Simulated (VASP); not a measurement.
Input of a VASP 6.6.1 run:

INCAR

```
SYSTEM = AlP
PREC = Accurate
ENCUT = 500
EDIFF = 1E-6
ISMEAR = 0
SIGMA = 0.02
LREAL = .False.
LASPH = .True.
NELM = 120
ALGO = Normal
ISIF = 2
LWAVE = .False.
LCHARG = .False.
NBANDS = 11
GGA_COMPAT = .False.
```

File KPOINTS:

```
Automatic mesh
0
Gamma
  12 12 12
  0 0 0
```

File POSCAR:

```
AlP
1.0
    0.0000000000      2.7169780679      2.7169780679
    2.7169780679      0.0000000000      2.7169780679
    2.7169780679      2.7169780679      0.0000000000
Al P
1 1
Direct
    0.0000000000      0.0000000000      0.0000000000
    0.7500000000      0.7500000000      0.7500000000
```

Potentials or basis: VASP PAW LDA potentials, release 64 (Al, P).

Command:

```bash
$ cat potpaw_LDA.64/Al/POTCAR potpaw_LDA.64/P/POTCAR > POTCAR
$ mpirun -np 1 vasp_std > vasp.out
```

Problem. What does it give for the band gap on the k mesh?

Solution. 1.41 eV (least direct gap 3.24 eV).

Problem. Estimate the pressure.

Solution. 0.0 GPa.

**Experimental background.**

A printed reference work, data compilation reports, for a bulk crystal of AlP at 4.2 K: band gap 2.505 eV (indirect).

Measured gap of AlP: 2.505 eV (indirect; 4.2 K; a printed reference work, data compilation). This calculation gives 1.41 eV (-1.09 eV). The value is that of LDA on a finite k mesh, which can miss the band edges, without temperature or zero-point motion. Semilocal functionals fall short of measured gaps as a rule.

Time and hardware: the LDA single point behind this (2 atoms in its input) took 26 s (wall time) on one MPI rank of AMD EPYC 7R13 (Zen 3). The host was shared with other jobs.
